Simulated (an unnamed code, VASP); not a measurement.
# Hg (linear Hg chain): VASP beside the unnamed code

One calculation is typed for both programs; each brings its own data sets. How far apart do they land? The structure shown is the end of the unnamed-code relaxation below.

Main program and level: unnamed code; plane waves, with VASP 6.6.1 beside it; PBE.

## (1) Set-up

The cell holds 1 atom: 1 Hg. Cell: a = 7.500 Å, b = 7.500 Å, c = 3.536 Å, α = 90.0°, β = 90.0°, γ = 90.0°. Vacuum lies along a and b. The structure's axis is c.

## (2) the unnamed code: relaxation, PBE

The unnamed code runs on its default PAW (the set named soft_2) files.

This run makes the geometry at which the two programs are then compared.

Input file input.yaml:

```yaml
crystal:
  lattice:
    - [7.5, 0.0, 0.0]
    - [0.0, 7.5, 0.0]
    - [0.0, 0.0, 2.4552]
  atoms:
    - { symbol: Hg, position: [0.5, 0.5, 0.0] }
kpoints:
  mp_grid: { grid: [1, 1, 33] }
scf:
  occupations: { method: fermi_dirac, width: 0.05 }
hamiltonian:
  xc: pbe
relax:
  cell: { fix: [a, b, alpha, beta, gamma] }
  max_steps: 60
```

On the command line:

```console
$ dft run input.yaml --threads 4 --pin off --max-ram 8192MiB --backend cpu --events-out ev --progress --plain --runs-dir out
```

Numbers of over 12 decimals in the logs are rounded to 6 here.

The program printed:

```text
Engine: dft, aarch64-unknown-linux-gnu
Pseudopotentials: kind: paw
Pseudopotential: Hg, paw, valence charge 20, recommended cutoff 420 eV (normal), Hg.paw
Functional definition: PBE
  parameter kappa = 0.804
  parameter beta = 0.066725
  exchange = pbe_x(kappa = kappa, mu = beta*pi^2/3)
  correlation = pbe_c(beta = beta)
Crystal: 1 atoms, lattice volume = 138.105 Å³
Basis set: ecut = 420 eV, 2681 PW (Γ), exchange–correlation on 108×108×36 points (8 copies of the dense FFT grid, shifted against one another)
Bands: 14, of which v1, the nominal top of the filled ones, is band 10 counted from 1 (9 counted from 0)
Symmetry: 16 space group operations
Space group: P4/mmm (ITA 123), of the structure as read, at distance tolerance 5.2e-5 Å
k-points: 17 of 33
Non-local potential: Hg, projectors of the file, l = 0: 3, l = 1: 2, l = 2: 2, l = 3: 1
PAW form: soft (Blöchl's): semilocal exchange-correlation on the pseudo side does not see the compensation charge
PAW one-centre angular grid: Hg, 590 points (default); XC on 64 Gauss nodes
Initial density: superposition of atomic densities (neutral atoms: chi_scale 0, normalization atom), corrected by the library's trained network
Initial wavefunctions: pseudopotential atomic-orbital guess
Functional: x = pbe(κ = 0.804, μ = 0.219515), c = pbe(β = 0.066725)
SCF iter   1: F=—  HF=-13812.603875 eV  |F-HF|=—  |Δ(HF+E_count)|=         —  Δρ=1.52e-3  dr2=5.59e-3  ethr=1.77e-3  ⟨swp⟩=5.6  Hψ=1329  notcnv=0
preconditioner: auto → LDOS  [insulator: Δε(μ)=0.446 eV  Ē_g=10.941 eV  σ=0.050 eV  W_gap=0.56  n_scr=20 (ndim 8)  ℏωp=10.9 eV  f_vac=0.723  D(μ)=1.64/eV (n_scr^D=8)  ε∞_Penn≈2.0  β→1.0]
SCF iter   2: F=—  HF=-13812.602720 eV  |F-HF|=—  |Δ(HF+E_count)|=   1.16e-3  Δρ=8.35e-4  dr2=9.61e-4  ethr=2.80e-5  ⟨swp⟩=2.1  Hψ=546  notcnv=0
SCF iter   3: F=—  HF=-13812.602725 eV  |F-HF|=—  |Δ(HF+E_count)|=   4.83e-6  Δρ=5.30e-4  dr2=5.23e-4  ethr=4.81e-6  ⟨swp⟩=2.0  Hψ=456  notcnv=0
SCF iter   4: F=—  HF=-13812.602586 eV  |F-HF|=—  |Δ(HF+E_count)|=   1.39e-4  Δρ=1.32e-4  dr2=5.94e-5  ethr=2.61e-6  ⟨swp⟩=2.0  Hψ=408  notcnv=0
SCF iter   5: F=—  HF=-13812.602568 eV  |F-HF|=—  |Δ(HF+E_count)|=   1.78e-5  Δρ=4.19e-5  dr2=7.85e-6  ethr=2.97e-7  ⟨swp⟩=2.5  Hψ=359  notcnv=0
SCF iter   6: F=—  HF=-13812.602567 eV  |F-HF|=—  |Δ(HF+E_count)|=   8.34e-7  Δρ=5.77e-6  dr2=2.26e-7  ethr=3.92e-8  ⟨swp⟩=2.5  Hψ=326  notcnv=0
SCF iter   7: F=-13812.602567 eV  HF=-13812.602567 eV  |F-HF|=1.15e-9  |Δ(HF+E_count)|=   2.17e-8  Δρ=9.43e-7  dr2=3.41e-9  ethr=5.00e-10  ⟨swp⟩=4.6  Hψ=772  notcnv=0
SCF 1 converged in 7 iterations: F = -13812.602567 eV  dr2 = 3.41e-9
  greatest PAW one-centre occupation: 1.000 electrons in one spin orbital (limit 2), on the Hg atom at site 0 (counted from 0), in its partial waves of l = 0
relax step   1: F+E_penalty+E_count = -13812.60256729 eV  Δ(F+E_penalty+E_count) = +0.000e0 eV  max|allowed force component| = 0.000e0 eV/Å  Δτ_max = 0.0000 Å  P = +3.180 GPa  Ω = 138.105 Å³  fix = [a, b, alpha, beta, gamma]  reactions: a -0.022, b -0.022 GPa  (7 SCF iters, dr2 threshold 1.00e-7 eV, accepted)
[...]
relax step  15: F+E_penalty+E_count = -13813.33149019 eV  Δ(F+E_penalty+E_count) = -5.988e-4 eV  max|allowed force component| = 0.000e0 eV/Å  Δτ_max = 0.0000 Å  P = -0.048 GPa  Ω = 195.195 Å³  energy of the carried Pulay correction = -9.585e-5 eV  fix = [a, b, alpha, beta, gamma]  reactions: a -0.089, b -0.089 GPa  (4 SCF iters, dr2 threshold 9.41e-9 eV, accepted)
[...]
relax step  16: F+E_penalty+E_count = -13813.33174071 eV  Δ(F+E_penalty+E_count) = -2.505e-4 eV  max|allowed force component| = 0.000e0 eV/Å  Δτ_max = 0.0000 Å  P = -0.057 GPa  Ω = 198.125 Å³  energy of the carried Pulay correction = -2.125e-4 eV  fix = [a, b, alpha, beta, gamma]  reactions: a -0.088, b -0.088 GPa  (6 SCF iters, accepted)
[...]
relax step  17: F+E_penalty+E_count = -13813.33173026 eV  Δ(F+E_penalty+E_count) = +1.045e-5 eV  max|allowed force component| = 0.000e0 eV/Å  Δτ_max = 0.0000 Å  P = -0.058 GPa  Ω = 198.925 Å³  energy of the carried Pulay correction = -2.439e-4 eV  fix = [a, b, alpha, beta, gamma]  reactions: a -0.088, b -0.088 GPa  (5 SCF iters, accepted)
[...]
relax step  18: F+E_penalty+E_count = -13813.33194503 eV  Δ(F+E_penalty+E_count) = -2.148e-4 eV  max|allowed force component| = 0.000e0 eV/Å  Δτ_max = 0.0000 Å  P = -0.059 GPa  Ω = 198.925 Å³  fix = [a, b, alpha, beta, gamma]  reactions: a -0.089, b -0.089 GPa  stress off target by 7.99e-4 GPa on what of the cell is left free  SCF on the basis re-selected at this cell (its energy is not comparable with the rows above)  (7 SCF iters)
basis re-selected at this cell: Δ(F+E_penalty+E_count) = -2.148e-4 eV, ΔP = -0.001 GPa vs the last step (what re-selecting the basis moved, of the pressure what is left beyond the Pulay correction that the steps carried, after the strain that the cell walked since its last selection, with what the two solves' SCF thresholds leave and, on support functions, any second-order correction that the steps lacked; it is no measure of the basis error at this ecutwfc). This SCF's stress stands 7.99e-4 GPa from its target on what of the cell is left free (relax.cell.stress_tol is 5.00e-2 GPa) and its largest allowed force component is 0.00e0 eV/Å (relax.f_tol is 1.00e-2 eV/Å): [rest of the remark cut]
SCF converged after 7 iterations
Free energy (F): -13813.331945 eV
Harris-Foulkes:  -13813.331945 eV  (|F-HF|=2.46e-10)
Internal energy: -13813.331945 eV  (E = F + TS)
E sigma→0 (E₀):  -13813.331945 eV
Fermi energy:    -1.770745 eV
--- Per-component energies (eV) ---
  E_band       = -703.960037
  E_kinetic    = 605.384728
  E_local      = -5778.309729  (includes V_loc(G=0)·N_el)
  E_nonlocal   = 73.145990
  E_hartree    = 2551.590000
  E_xc         = -219.689030
  E_vxc        = -260.956033  (∫ρ·V_xc dr)
  E_paw        = -9946.596151  (= ΣΔE_a)
  E_vpaw       = -446.405867  (= ΣTr[D̂ρ^β])
  E_aug_tail   = 0.000928  (compensation charges beyond the density's cutoff)
  E_ewald      = -1098.858681
  E_smearing   = -0.000000  (= −TS)
  E_closure    = -0.000000  (closes the sum)
  Σ components = -13813.331945   (vs F -13813.331945, Δ=0.00e0)
--- Forces (eV/Å), atoms counted from 1 ---
  atom   1  Hg     0.00000000    -0.00000000     0.00000000
  max |Σ_I F_I| component: 2.52e-29 eV/Å
--- Stress (GPa, compression-positive) ---
       -0.088758       0.000000       0.000000
        0.000000      -0.088758       0.000000
        0.000000       0.000000      -0.000799
  P = ⅓ Tr σ = -0.0594 GPa (-0.594 kbar)
--- Relaxed structure (15 steps of the walk, 15 accepted, 3 SCFs on fresh bases) ---
  F+E_penalty+E_count = -13813.33194503 eV   max|allowed force component| = 0.000e0 eV/Å   (the final SCF, on the basis selected at the relaxed cell)
  cell:  # Å, volume = 198.9248 Å³
    - [7.5, 0.0, 0.0]
    - [0.0, 7.5, 0.0]
    - [0.0, 0.0, 3.536442]
  atoms:
    - { symbol: Hg, position: [0.5, 0.5, 0.0] }
```

Elapsed: 8.8 s, on 4 threads of Arm Neoverse V2, shared host.

In the SCF lines HF is the Harris–Foulkes energy and dr2 the Hartree energy of the density residual, in eV; the loop may stop once dr2 is under the threshold and the program's other checks hold. Hψ counts applications of the Hamiltonian.

## (3) VASP: single point, PBE

The same cell, functional, mesh and smearing now go to VASP, with its own data sets.

Lines of VASP's logs that name or quote its potential files are left out.

Input file INCAR:

```
SYSTEM = Hg
ALGO = Normal ; EDIFF = 1E-6
ENCUT = 520 ; GGA = PE
ISIF = 2 ; ISMEAR = -1
LASPH = .TRUE. ; LCHARG = .FALSE.
LREAL = .FALSE. ; LWAVE = .FALSE.
NBANDS = 12 ; NELM = 80
PREC = Accurate ; SIGMA = 0.05
```

Input file POSCAR:

```
Hg
1.0
    7.5000000000      0.0000000000      0.0000000000
    0.0000000000      7.5000000000      0.0000000000
    0.0000000000      0.0000000000      3.5364416588
Hg
1
Direct
    0.5000000000      0.5000000000      0.0000000000
```

Input file KPOINTS:

```
k-points
0
G
  1 1 33
  0 0 0
```

PAW data sets: Hg (PBE family, release 64).

On the command line:

```console
$ mpirun -np 1 vasp_std > vasp.out
```

The program printed:

```text
[banner, memory and clock lines left out]
POSCAR found type information on POSCAR Hg
 POSCAR found :  1 types and       1 ions
 LDA part: xc-table for (Slater+PW92), standard interpolation
 POSCAR, INCAR and KPOINTS ok, starting setup
 FFT: planning ... GRIDC
 FFT: planning ... GRID_SOFT
 FFT: planning ... GRID
 WAVECAR not read
 entering main loop
N       E                     dE             d eps       ncg     rms          rms(c)
DAV:   1     0.810481278523E+02    0.81048E+02   -0.37528E+03   408   0.685E+02
DAV:   2     0.461846906851E+01   -0.76430E+02   -0.67359E+02   500   0.160E+02
DAV:   3    -0.467897152121E-01   -0.46653E+01   -0.46506E+01   476   0.471E+01
DAV:   4    -0.676055434064E-01   -0.20816E-01   -0.20813E-01   476   0.400E+00
DAV:   5    -0.677308609127E-01   -0.12532E-03   -0.12532E-03   492   0.234E-01    0.356E-01
DAV:   6    -0.675941144484E-01    0.13675E-03   -0.13745E-03   464   0.314E-01    0.258E-01
DAV:   7    -0.676920665946E-01   -0.97952E-04   -0.45965E-04   456   0.163E-01    0.873E-02
DAV:   8    -0.677311991933E-01   -0.39133E-04   -0.63907E-05   436   0.748E-02    0.111E-02
DAV:   9    -0.677407585458E-01   -0.95594E-05   -0.93462E-06   408   0.204E-02    0.198E-03
DAV:  10    -0.677408964409E-01   -0.13790E-06   -0.15958E-07   372   0.312E-03
   1 F= -.67740896E-01 E0= -.67740896E-01  d E =-.672837E-10
```

Parts of OUTCAR (step 3):

```text
 ion  position               nearest neighbor table
   1  0.500  0.500  0.000-

----------------------------------------------------------------------------------------

  volume of cell :     198.9248

  direct lattice vectors                    reciprocal lattice vectors
     7.500000000  0.000000000  0.000000000     0.133333333  0.000000000  0.000000000
     0.000000000  7.500000000  0.000000000     0.000000000  0.133333333  0.000000000
     0.000000000  0.000000000  3.536441659     0.000000000  0.000000000  0.282770111

 Following reciprocal coordinates:
            Coordinates               Weight
  0.000000  0.000000  0.000000      1.000000
  0.000000  0.000000  0.030303      2.000000
  0.000000  0.000000  0.060606      2.000000
  0.000000  0.000000  0.090909      2.000000
  0.000000  0.000000  0.121212      2.000000
  0.000000  0.000000  0.151515      2.000000
  0.000000  0.000000  0.181818      2.000000
  0.000000  0.000000  0.212121      2.000000
  0.000000  0.000000  0.242424      2.000000
  0.000000  0.000000  0.272727      2.000000
  0.000000  0.000000  0.303030      2.000000
  0.000000  0.000000  0.333333      2.000000
  0.000000  0.000000  0.363636      2.000000
  0.000000  0.000000  0.393939      2.000000
  0.000000  0.000000  0.424242      2.000000
  0.000000  0.000000  0.454545      2.000000
  0.000000  0.000000  0.484848      2.000000
   k-points           NKPTS =     17   k-points in BZ     NKDIM =     17   number of bands    NBANDS=     12
   number of dos      NEDOS =    301   number of ions     NIONS =      1
   total plane-waves  NPLWV =  87808
   dimension x,y,z NGX =    56 NGY =   56 NGZ =   28
   dimension x,y,z NGXF=   112 NGYF=  112 NGZF=   56
   ions per type =               1
   NGX,Y,Z   is equivalent  to a cutoff of  12.41, 12.41, 13.16 a.u.
   NGXF,Y,Z  is equivalent  to a cutoff of  24.83, 24.83, 26.33 a.u.
 SYSTEM =  Hg
   PREC   = accura    normal or accurate (medium, high low for compatibility)
   ISTART =      0    job   : 0-new  1-cont  2-samecut
   ICHARG =      2    charge: 1-file 2-atom 10-const
[...]
11       3.6233      0.00000
     12       3.6233      0.00000

 k-point     2 :       0.0000    0.0000    0.0303
  band No.  band energies     occupation
      1      -9.5235      2.00000
      2      -9.1620      2.00000
      3      -9.1611      2.00000
      4      -9.0064      2.00000
      5      -9.0064      2.00000
      6      -6.9343      2.00000
      7      -0.8331      0.00000
      8      -0.8331      0.00000
      9       0.2681      0.00000
     10       1.6952      0.00000
     11       3.6345      0.00000
     12       3.6345      0.00000

 k-point     3 :       0.0000    0.0000    0.0606
  band No.  band energies     occupation
      1      -9.5041      2.00000
      2      -9.1609      2.00000
      3      -9.1601      2.00000
      4      -9.0144      2.00000
      5      -9.0144      2.00000
      6      -6.9073      2.00000
      7      -0.7950      0.00000
      8      -0.7950      0.00000
      9       0.2994      0.00000
     10       1.7273      0.00000
     11       3.6677      0.00000
     12       3.6677      0.00000

 k-point     4 :       0.0000    0.0000    0.0909
  band No.  band energies     occupation
      1      -9.4727      2.00000
      2      -9.1593      2.00000
      3      -9.1585      2.00000
      4      -9.0273      2.00000
      5      -9.0273      2.00000
      6      -6.8617      2.00000
      7      -0.7320      0.00000
      8      -0.7320      0.00000
      9       0.3513      0.00000
     10       1.7809      0.00000
     11       3.7230      0.00000
     12       3.7230      0.00000

------------------------ aborting loop because EDIFF is reached ----------------------------------------

  FORCE on cell =-STRESS in cart. coord.  units (eV):
  Direction    XX          YY          ZZ          XY          YZ          ZX
  --------------------------------------------------------------------------------------
  augment    34.82777    34.82777    34.81637    -0.00000     0.00000    -0.00000
  -------------------------------------------------------------------------------------
  Total       -0.1255512     -0.1255512     -0.0069009     -0.0000000      0.0000000     -0.0000000
  in kB       -1.0112124     -1.0112124     -0.0555808     -0.0000000      0.0000000     -0.0000000
  external PRESSURE =      -0.6926685 kB  Pullay stress =       0.0000000 kB

 VOLUME and BASIS-vectors are now :
 -----------------------------------------------------------------------------
  energy-cutoff  :      520.00
  volume of cell :      198.92
      direct lattice vectors                 reciprocal lattice vectors
     7.500000000  0.000000000  0.000000000     0.133333333  0.000000000  0.000000000
     0.000000000  7.500000000  0.000000000     0.000000000  0.133333333  0.000000000
     0.000000000  0.000000000  3.536441659     0.000000000  0.000000000  0.282770111

 POSITION                                       TOTAL-FORCE (eV/Angst)
 -----------------------------------------------------------------------------------
      3.75000      3.75000      0.00000         0.000000      0.000000      0.000000
 -----------------------------------------------------------------------------------
    total drift:                                0.000000      0.000000      0.000000

  FREE ENERGIE OF THE ION-ELECTRON SYSTEM (eV)
  ---------------------------------------------------
  free  energy   TOTEN  =        -0.0677408964 eV

  energy  without entropy=       -0.0677408964  energy(sigma->0) =       -0.06774090

[... 13 further parts left out ...]
```

## (4) Comparison

Known differences besides the potentials themselves: the data sets hold 20 valence electrons in the unnamed code (on its default PAW (the set named soft_2) files) and 12 in VASP; the cutoff is 420 eV in the unnamed code and 520 eV in VASP; the unnamed code's pressure holds a Pulay correction, VASP's none. Total energies have different zeros and are not compared.

Compared:

| quantity | unnamed code | VASP | difference |
| --- | --- | --- | --- |
| pressure (GPa) | -0.06 | -0.07 | +0.01 |
| gap on the k mesh (eV) | 3.198 | 3.209 | -0.011 |

A gap on the mesh is an upper bound, since the band edges may lie between its points; neither run holds spin-orbit coupling, which can move the band edges of a compound of Hg.

## (5) Outcome

```
difference in gap on the k mesh (single point, PBE) : -0.011 eV
```

The difference in gap on the k mesh is -0.011 eV (single point, PBE), within the 0.08 eV picked in this series as the mark of a large difference. The data sets hold unlike numbers of valence electrons (20 in the unnamed code and 12 in VASP), so part of the differences may come from the potentials. 1 further pair of this series is not shown here. Such differences can come from data sets, numerical settings and the points named under the comparisons, not from the functional's error against experiment.

[Lines on the potential files, build, host, timing and source positions are cut from VASP's logs without a mark.]

[Logs are printed without paths, hosts, clocks, repeated set-up lines and the standing remarks that a program may print on its own settings, such as how far it seeks lower states.]

[Hosts, paths, dates, database ids (printed as entryN), source tags and the programs' standing remarks are cut or masked in the printed files.]

[VASP runs that did not converge can be left out without a line of their own.]
